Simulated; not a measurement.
# Formation energy of LaCoO3 in the perovskite structure

Level of theory: DFT, PBE, scalar-relativistic, collinear spin; plane waves to 420 eV with PAW datasets, Γ-centred 8×8×8 mesh, 0.05 eV Gaussian smearing. The datasets are the program's generated set soft_2.

The start was a prototype's sites filled with these elements; the Crystallography Open Database holds the compound in this structure. The ideal cubic cell shuts out tilts of the octahedra, which such structures often take.

Symmetry: Pm-3m, No. 221, cubic system. Conventional cell: a = 3.837 Å, b = 3.837 Å, c = 3.837 Å, α = 90.00°, β = 90.00°, γ = 90.00°. Around La (site symmetry m-3m) lie 12 O at 2.71 Å. Co (site symmetry m-3m) has 6 O at 1.92 Å as nearest neighbours. Around O (site symmetry 4/mmm) lie 2 Co at 1.92 Å. (Shells end 15 % past the nearest neighbour.)

The elements were computed in their standard states (gases as isolated molecules) with the same datasets, cutoff and functional. The compound's run is ferromagnetic, with site spin moments Co 1.41 μB. Absolute energies hang on the potentials; compare differences alone.

Energy of the relaxed cell (5 atoms, smearing extrapolated to zero): -13082.046 eV. Elements, in eV/atom: La -6250.096, Co -5126.152, O -564.968.

What is the formation energy?

[-13082.046 − (1 × -6250.096 + 1 × -5126.152 + 3 × -564.968)] / 5 = -2.18 eV/atom, or -210 kJ per mole of atoms.

The value is for 0 K, without zero-point energy and without any correction for the binding of gas molecules. Uncorrected semilocal values for oxides, chalcogenides and halides often miss by tenths of an eV an atom. A negative value shows stability against the elements alone, not against other compounds or structures.

These numbers lack spin–orbit coupling. Site moments are of spin, integrated over atomic spheres.

The run behind this (5 atoms in its input, 2 SCF iterations) took 14 s of wall time on 4 threads of Arm Neoverse V2, with a peak memory of 0.54 GiB. The command was `dft run input.yaml --threads 4 --pin off --max-ram 8192MiB --backend cpu --events-out ev --progress --plain --runs-dir out`. The host was shared, so the time is rough. The program was a development build.
